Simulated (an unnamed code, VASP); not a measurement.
# Ni: VASP beside the unnamed code

```xyz
1
Lattice="-1.4286 1.4286 1.4286 1.4286 -1.4286 1.4286 1.4286 1.4286 -1.4286" Properties=species:S:1:pos:R:3 pbc="T T T"
Ni    0.0000    0.0000    0.0000
```

Alike in both runs: task single point; functional PBEsol; k mesh 18 × 18 × 18; occupations fermi-dirac, width 0.1 eV; no spin polarisation.

|  | VASP | unnamed code |
| --- | --- | --- |
| version | VASP 6.6.1 | unnamed code |
| potentials or method | VASP PAW PBE potentials, release 64 (Ni) | plane waves (420 eV) with PAW, scalar-relativistic |
| plane-wave cutoff (eV) | 520 | 420 |
| valence electrons in the cell | 10 | 18 |

```csv
,VASP,unnamed code,unnamed code less VASP
pressure (GPa),-19.2,-19.5,-0.32
```

With one functional, cell and mesh, what is left measures potentials, basis and numerics. The two sets of potentials don't hold the same shells in valence. The unnamed code warned: «pseudo_functional_mismatch».

Caveats: so large a pressure means that the cell lies far from this level's equilibrium, or that cutoff or potentials fall short (VASP); the potentials were made for another functional, which shifts forces and pressure (VASP); the run has no spin polarisation. Spin polarisation is off, so any magnetic state and its effect on volume and gap are missing.
